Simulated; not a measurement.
Li2S, settings compared

Launch command:

```bash
dft run input.yaml --threads 1 --pin off --max-ram 2560MiB --backend cpu --events-out ev --progress --plain --runs-dir out
```

input.yaml:

```yaml
crystal:
  lattice:
    - [0.0, 2.919171, 2.919171]
    - [2.919171, 0.0, 2.919171]
    - [2.919171, 2.919171, 0.0]
  atoms:
    - { symbol: Li, position: [0.25, 0.25, 0.25] }
    - { symbol: Li, position: [0.75, 0.75, 0.75] }
    - { symbol: S, position: [0.0, 0.0, 0.0] }
  symmetry: { tolerance: 0.0003 }
kpoints:
  mp_grid: { grid: [5, 5, 5], shift: [0, 0, 0] }
magnetization:
  spin_polarized: false
scf:
  occupations: { method: fermi_dirac }
hamiltonian:
  pseudopotentials: { kind: paw }
  xc: pbe
basis:
  ecutwfc: 420
output:
  forces: true
  stress: true
  eigenvalues: true
```

Origin of the cell: a known structure type with other elements, at an estimated volume, so it need not be a known compound.

The smearing width isn't typed, so it takes its default of 0.1 eV.

Output of this run (shortened):

```
Pseudopotentials: kind: paw
Pseudopotential: Li, paw, valence charge 3, recommended cutoff 420 eV (normal), Li.paw
Pseudopotential: S, paw, valence charge 6, recommended cutoff 420 eV (normal), S.paw
Functional definition: PBE
  exchange = pbe_x(kappa = kappa, mu = beta*pi^2/3)
  correlation = pbe_c(beta = beta)
Crystal: 3 atoms, lattice volume = 49.752 Å³
Basis set: ecut = 420 eV, 941 PW (Γ), exchange–correlation on 60×60×60 points (8 copies of the dense FFT grid, shifted against one another)
Bands: 10, of which v1, the nominal top of the filled ones, is band 6 counted from 1 (5 counted from 0)
Symmetry: 48 space group operations
Space group: Fm-3m (ITA 225), of the structure as read, at distance tolerance 1.1e-3 Å
k-points: 10 of 125
[… 4 lines left out …]
Initial density: superposition of atomic densities (neutral atoms: chi_scale 0, normalization atom), corrected by the library's trained network
Functional: x = pbe(κ = 0.804, μ = 0.219515), c = pbe(β = 0.066725)
SCF iter   1: F=—  HF=-1315.478278 eV  Δρ=3.77e-4  dr2=8.68e-5
SCF iter   2: F=—  HF=-1315.478334 eV  Δρ=3.45e-4  dr2=9.55e-5
SCF iter   3: F=—  HF=-1315.478319 eV  Δρ=1.52e-4  dr2=1.58e-5
SCF iter   4: F=—  HF=-1315.478331 eV  Δρ=6.59e-5  dr2=3.49e-6
SCF iter   5: F=—  HF=-1315.478330 eV  Δρ=3.13e-5  dr2=7.71e-7
SCF iter   6: F=-1315.478330 eV  HF=-1315.478330 eV  Δρ=1.01e-5  dr2=7.88e-8
SCF 1 converged in 6 iterations: F = -1315.478330 eV  dr2 = 7.88e-8
SCF converged after 6 iterations
Free energy (F): -1315.478330 eV
Harris-Foulkes:  -1315.478330 eV  (|F-HF|=5.94e-8)
Internal energy: -1315.478330 eV  (E = F + TS)
E sigma→0 (E₀):  -1315.478330 eV
Fermi energy:    3.700595 eV
--- Per-component energies (eV) ---
  E_band       = -183.384339
  E_kinetic    = 151.195347
  E_local      = -381.931278  (includes V_loc(G=0)·N_el)
  E_nonlocal   = -38.240233
  E_hartree    = 116.256758
  E_xc         = -119.618150
  E_vxc        = -116.444111  (∫ρ·V_xc dr)
  E_paw        = -642.429493  (= ΣΔE_a)
  E_vpaw       = -30.474471  (= ΣTr[D̂ρ^β])
  E_aug_tail   = 0.000046  (compensation charges beyond the density's cutoff)
  E_ewald      = -400.711326
  E_smearing   = -0.000000  (= −TS)
  Σ components = -1315.478330   (vs F -1315.478330, Δ=0.00e0)
--- Forces (eV/Å), atoms counted from 1 ---
  atom   1  Li     0.000000     0.000000     0.000000
  atom   2  Li     0.000000     0.000000     0.000000
  atom   3  S     -0.000000     0.000000    -0.000000
  max |Σ_I F_I| component: 1.39e-17 eV/Å
--- Stress (GPa, compression-positive) ---
       -2.447551      -0.000000      -0.000000
       -0.000000      -2.447551       0.000000
       -0.000000      -0.000000      -2.447551
  P = ⅓ Tr σ = -2.4476 GPa (-24.476 kbar)
```

The same input was run again with these changes:

1. `scf.occupations.method` fermi_dirac → methfessel_paxton; `scf.occupations.width` default → 0.01; `hamiltonian.xc` pbe → pbesol
2. `crystal.symmetry` { tolerance: 0.0003 } → { detect: false }
3. `accuracy` default → medium; `scf.n_extra_bands` default → 16
4. `crystal.atoms[0].symbol` Li → Xx; `scf.max_iter` default → 75

```tsv
run	end	SCF iterations	P (GPa)	max force component (eV/Å)	moment (μB)	ΔE(σ→0) (meV/atom)
base	converged	6	-2.45	0.000	–	0
1	converged	6	-3.34	0.000	–	–
2	converged	6	-2.45	0.000	–	0.00
3	converged	7	-2.45	0.000	–	0.00
4	input refused	0	–	–	–	–
```

Energies are compared only where functional, datasets, charge and starting cell are the same.

Cost: 4 of the runs behind this (inputs of 3 atoms) took 0.37 to 1.9 s of wall time each, on one thread of Intel Xeon 6975P-C (Granite Rapids). The hosts were shared, so the times are rough. The program was a development build.
